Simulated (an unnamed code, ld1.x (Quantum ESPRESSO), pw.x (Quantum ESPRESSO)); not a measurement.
## germanium (Ge): does the TM potential hold in the solid?

```
Element                 : Ge
Generator               : ld1.x (Quantum ESPRESSO) 7.5
Type                    : norm-conserving Troullier–Martins (Kleinman–Bylander form)
Functional              : PBE
Relativity              : scalar-relativistic
Frozen core             : [Ar] 3d10
Valence charge          : 4
Reference configuration : 4s2 4p0 (charge +2)
Partial waves           : 4p (bound, empty): rc 2.15 bohr; 4d channel at 0.25 Ry: rc 2.30 bohr; 4s (bound): rc 1.55 bohr
Local potential         : the s channel
Core correction         : a·sin(br)/r model core, default radius (core density twice the valence density)
```

Crystal test: fcc Ge in pw.x 7.5, no spin, 13³ k-points, Fermi–Dirac smearing 0.01 Ry, cutoffs 55/220 Ry. The reference is all-electron LAPW (unnamed code) with the same functional, mesh and smearing; V0 and B0 come from Birch–Murnaghan fits to the pressures at five volumes. Errors are pseudo minus all-electron; Δ is the rms difference of the E(V) curves that follow from these fits, minima aligned, over ±6 % about the mean V0. Mesh and smearing are coarse, so the numbers serve the comparison and aren't converged zero-temperature values; the lattice is a test structure that the element need not adopt.

All-electron: a0 = 4.278 Å (V0 = 19.58 Å³/atom), B0 = 60.8 GPa.

Task: How far does the potential miss the all-electron equation of state?

Result: mean pressure error (GPa): -1.46; a0 (Å): 4.243; a0 error (%): -0.82; B0 error (%): +2.0; Δ (meV/atom): 6.4. This is a poor potential for the solid.

```tsv
V (Å³/atom)	P all-electron (GPa)	P pseudo (GPa)
18.596	3.50	1.76
19.086	1.64	0.04
19.575	0.01	-1.45
20.064	-1.41	-2.73
20.554	-2.66	-3.87
```

Task: At the middle volume, how do free energy and pressure move when the wave cutoff is lowered (ecutrho kept at four times it)?

Result:

| cutoff (Ry) | shift of F (meV/atom) | shift of P (GPa) |
| --- | --- | --- |
| 25 | +142.0 | -1.20 |
| 33 | +45.6 | -1.41 |
| 44 | +1.7 | -0.16 |

The run at the middle volume (84 k-points, 7 iterations) took about 7 s on one core of a shared host (Neoverse-V2, 32 threads, 247 GiB, load 12).
